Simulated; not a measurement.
# La₃YO₆ (P3m1) at 3 levels of theory

One geometry, relaxed with PBE; plane waves with PAW potentials, scalar-relativistic. No spin polarisation. Gaps are the least over mesh and band path; pressure is positive in compression.

```cif
data_structure
_symmetry_space_group_name_H-M 'P3m1'
_symmetry_Int_Tables_number 156
_cell_length_a 3.8800
_cell_length_b 3.8800
_cell_length_c 12.2273
_cell_angle_alpha 90.000
_cell_angle_beta 90.000
_cell_angle_gamma 120.000
_cell_volume 159.41
loop_
_atom_site_label
_atom_site_type_symbol
_atom_site_symmetry_multiplicity
_atom_site_Wyckoff_symbol
_atom_site_fract_x
_atom_site_fract_y
_atom_site_fract_z
_atom_site_occupancy
La1 La 1 c 0.66667 0.33333 0.87256 1
La2 La 1 b 0.33333 0.66667 0.12773 1
La3 La 1 b 0.33333 0.66667 0.61158 1
Y1 Y 1 c 0.66667 0.33333 0.37139 1
O1 O 1 c 0.66667 0.33333 0.18878 1
O2 O 1 c 0.66667 0.33333 0.67270 1
O3 O 1 b 0.33333 0.66667 0.33285 1
O4 O 1 b 0.33333 0.66667 0.82115 1
O5 O 1 a 0.00000 0.00000 0.00762 1
O6 O 1 a 0.00000 0.00000 0.49363 1
```

| level | cutoff (eV) | k mesh | gap (eV) | pressure (GPa) |
| --- | --- | --- | --- | --- |
| PBE | 420 | 6×6×2 | 3.89 | 0.0 |
| r2SCAN | 500 | 6×6×2 | 4.33 | -1.6 |
| PBEsol | 420 | 6×6×2 | 3.82 | -4.9 |

Spin-orbit coupling matters for the bands of heavy elements and is left out.

It was reached by relaxing an invented guess, and it needn't be the stable form of this composition.

Wall times with 10 atoms in the input, where recorded: PBE cell relaxation, 66 s; PBE single point, 2 min; PBEsol single point, 2.8 min; r2SCAN single point, 3.2 min. They ran on one thread of Intel Xeon Platinum 8488C (Sapphire Rapids). Each time covers all that its run computed. The hosts were shared, so the times are rough. The program was a development build.
